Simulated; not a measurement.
# A trial form of TaNb2O5

Level of theory: DFT PBE, scalar-relativistic, plane waves, PAW. Cutoff 420 eV, Gaussian smearing, Γ-centred meshes. Cell and atoms relax first on a coarse mesh, the cell is then made exact in the group found at 0.06 to 0.08 Å, and last on a converged mesh; the steps can't lower the symmetry of their start. No spin polarisation.

The guess for TaNb2O5 was proposed by analogy with related compounds (Cmcm, No. 63). Its size is a guess.

```xyz
16
Lattice="1.8800 -4.8600 0.0000 1.8800 4.8600 0.0000 0.0000 0.0000 9.8000" Properties=species:S:1:pos:R:3 pbc="T T T"
Ta    1.8800   -2.9452    7.3500
Ta    1.8800    2.9452    2.4500
Nb    1.8800    3.5527    5.4782
Nb    1.8800    3.5527    9.2218
Nb    1.8800   -3.5527    0.5782
Nb    1.8800   -3.5527    4.3218
O     1.8800   -4.4032    6.0760
O     1.8800   -4.4032    8.6240
O     1.8800    4.4032    1.1760
O     1.8800    4.4032    3.7240
O     1.8800    1.8565    4.1797
O     1.8800   -1.8565    9.0797
O     1.8800   -1.8565    5.6203
O     1.8800    1.8565    0.7203
O     1.8800   -2.5661    2.4500
O     1.8800    2.5661    7.3500
```

Formation energies are uncorrected and refer to the elements' standard structures at the same level (O₂ as a molecule).

Task: Which structure results?

Result: The symmetry stays Cmcm (No. 63). The volume per atom grows by 16.0 %, from 11.2 to 13.0 Å³. The shortest distance goes from 1.86 Å (Nb–O) to 1.91 Å (Ta–O). The end is written in a standard setting, so origin, axes and order of atoms can differ from the start's. Conventional cell: a = 3.796 Å, b = 9.532 Å, c = 11.484 Å. Ta has 4 O at 1.91–1.98 Å, 2 O at 2.18 Å, 2 Nb at 3.25 Å and 4 Nb at 3.58 Å; around Nb lie 4 O at 2.08–2.11 Å, 1 O at 2.29 Å, 1 Nb at 2.66 Å, 1 O at 2.77 Å, 2 Nb at 2.98 Å, 1 Ta at 3.25 Å and 2 Ta at 3.58 Å; O on a site of symmetry m is surrounded by 1 Ta at 1.91 Å and 2 Nb at 2.09–2.11 Å; around O on a second site of symmetry m lie 2 Nb at 2.08 Å, 1 Ta at 2.18 Å and 1 Nb at 2.29 Å; O on a site of symmetry m2m is surrounded by 2 Ta at 1.98 Å.

```
CELL_PARAMETERS angstrom
1.89790 -4.76620 0.00000
1.89790 4.76620 0.00000
0.00000 0.00000 11.48374
ATOMIC_POSITIONS crystal
Ta 0.80941 0.19059 0.25000
Ta 0.19059 0.80941 0.75000
Nb 0.13506 0.86494 0.02917
Nb 0.13506 0.86494 0.47083
Nb 0.86494 0.13506 0.52917
Nb 0.86494 0.13506 0.97083
O 0.95582 0.04418 0.13644
O 0.95582 0.04418 0.36356
O 0.04418 0.95582 0.63644
O 0.04418 0.95582 0.86356
O 0.32328 0.67672 0.90467
O 0.67672 0.32328 0.40467
O 0.67672 0.32328 0.09533
O 0.32328 0.67672 0.59533
O 0.74918 0.25082 0.75000
O 0.25082 0.74918 0.25000
```

Task: How does it come out in energy, and is it a metal?

Result:

| Quantity | Value |
| --- | --- |
| Energy over the elements | −2.25 eV/atom |
| Gap on the 10×10×4 mesh of the 16-atom cell | 0 eV (a metal) |

The last run used Gaussian smearing of 0.10 eV. These runs have no spin–orbit coupling, which can matter for Ta. Symmetry constrained the relaxation, so the result can be a saddle point. Another cell of the same search, in Cm, lies 82 meV/atom lower, so this cell isn't the stable form at this level.

Cost: 6 of the runs behind this (inputs of 8 to 16 atoms; 1 unconverged or failed) lasted 1.9 to 12 min of wall time each (median 4.2 min), on one thread of Intel Xeon at 2.7 GHz. Of these: PBE single point (2 runs, 16 atoms), 1.9 to 2.3 min each; PBE cell relaxation (3 runs, 8 to 16 atoms), 4.7 to 12 min each. Launch command: `dft run input.yaml --threads 1 --pin off --max-ram 2560MiB --backend cpu --events-out ev --progress --plain --runs-dir out`. Each time covers all that its run computed. The hosts were shared, so the times are rough. The program was a development build.
